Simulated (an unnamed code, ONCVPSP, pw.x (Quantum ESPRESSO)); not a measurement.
# tungsten: does the ONCV potential hold in the solid?

```
Element                 : W
Generator               : ONCVPSP 4.0.1.1 (patched build)
Type                    : optimised norm-conserving Vanderbilt (ONCV)
Functional              : PBE
Relativity              : scalar-relativistic
Frozen core             : [Kr] 4d10 4f14
Valence charge          : 14
Reference configuration : 5s2 5p6 5d4 6s2
Partial waves           : 5s+6s: rc 2.32 bohr, ncon 4, nbas 7, qcut 7.4 1/bohr, 2 projectors; 5p: rc 1.84 bohr, ncon 4, nbas 9, qcut 10.4 1/bohr, 2 projectors, debl 2 Ha; 5d: rc 2.84 bohr, ncon 4, nbas 9, qcut 6 1/bohr, 2 projectors, debl 3.4 Ha
Local potential         : polynomial inside 1.28 bohr (lpopt 5, dvloc0 4 Ha)
Core correction         : none
```

Atomic tests: cutoffs needed: 26 Ha and 33 Ha (the cutoffs (Ha) at which the residual kinetic energy of the hardest occupied pseudo-wave falls to 1 and 0.1 mHa per electron); ghost test: no bound ghost flagged; no localised positive-energy state flagged; largest excitation error: -7.8 meV (all-electron minus pseudo) for 5s2 5p6 5d4 6s0, out of 4 test configurations.

Crystal test: fcc W in pw.x 7.5, no spin, 14³ k-points, Fermi–Dirac smearing 0.01 Ry, cutoffs 80/320 Ry. The reference is all-electron LAPW (unnamed code) with the same functional, mesh and smearing; V0 and B0 come from Birch–Murnaghan fits to the pressures at five volumes. Errors are pseudo minus all-electron; Δ is the rms difference of the E(V) curves that follow from these fits, minima aligned, over ±6 % about the mean V0. Mesh and smearing are coarse, so the numbers serve the comparison and aren't converged zero-temperature values; the lattice is a test structure that the element need not adopt.

All-electron: a0 = 4.039 Å (V0 = 16.47 Å³/atom), B0 = 280.9 GPa.

**Question.** How far does the potential miss the all-electron equation of state?

**Answer.** mean pressure error (GPa): -2.46; a0 (Å): 4.027; a0 error (%): -0.29; B0 error (%): -0.2; Δ (meV/atom): 8.9. The largest radius (2.84 bohr) exceeds half the bond length (2.70 bohr), so the spheres overlap, which is one possible source of error among others.

| V (Å³/atom) | P all-electron (GPa) | P pseudo (GPa) |
| --- | --- | --- |
| 15.654 | 15.90 | 12.88 |
| 16.066 | 7.42 | 4.72 |
| 16.478 | -0.06 | -2.48 |
| 16.890 | -6.66 | -8.84 |
| 17.302 | -12.47 | -14.44 |

**Question.** At the middle volume, how do free energy and pressure move when the wave cutoff is lowered (ecutrho kept at four times it)?

**Answer.**

```tsv
cutoff (Ry)	shift of F (meV/atom)	shift of P (GPa)
36	+1495.5	-35.62
48	+333.6	-14.87
64	+22.7	-1.73
```

The run at the middle volume (104 k-points, 6 iterations) took about 24 s on one core of a shared host (Neoverse-N1, 64 threads, 124 GiB, load 46).
